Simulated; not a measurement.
## NaClO$_{4}$: relaxed-ion elastic tensor

Method: DFT PBE, scalar-relativistic, plane waves, PAW. Cutoff 420 eV, 6×6×4 k-points (Γ-centred), fixed occupations. No spin polarisation.

The cell, relaxed at this level:
```
CELL_PARAMETERS angstrom
2.76168 -4.36086 0.00000
2.76168 4.36086 0.00000
0.00000 0.00000 7.66318
ATOMIC_POSITIONS crystal
Na 0.00000 0.00000 0.00000
Na 0.00000 0.00000 0.50000
Cl 0.64211 0.35789 0.25000
Cl 0.35789 0.64211 0.75000
O 0.76058 0.67303 0.25000
O 0.23942 0.32697 0.75000
O 0.67303 0.76058 0.75000
O 0.32697 0.23942 0.25000
O 0.26412 0.73588 0.90693
O 0.73588 0.26412 0.40693
O 0.73588 0.26412 0.09307
O 0.26412 0.73588 0.59307
```

It was reached by relaxing an invented guess, and it needn't be the stable form of this composition.

Question: Give the relaxed-ion elastic constants (GPa, Voigt order xx yy zz yz xz xy, on the Cartesian axes of the cell above).

Answer:
```
43.7 10.5 15.1  0.0  0.0  0.0
10.6 26.0  8.5  0.0  0.0  0.0
15.2  8.5 24.6  0.0  0.0  0.0
 0.0  0.0  0.0 10.2  0.0  0.0
 0.0  0.0  0.0  0.0 15.8  0.0
 0.0  0.0  0.0  0.0  0.0  7.4
```

Question: Is the crystal stable against homogeneous strain?

Answer: Yes: the least eigenvalue of the tensor is 7.4 GPa.

Question: And the moduli of a polycrystal (Hill averages)?

Answer: B = 17 GPa, G = 10 GPa, E = 26 GPa, ν = 0.25.

Run time: the PBE elastic-constant run behind this (12 atoms in its input) took 27 min of wall time on one thread of Arm Neoverse V2, with a peak memory of 0.77 GiB. Launch command: `dft run input.yaml --threads 1 --pin off --max-ram 2560MiB --backend cpu --events-out ev --progress --plain --runs-dir out`. The host was shared with other jobs. The program was a development build.
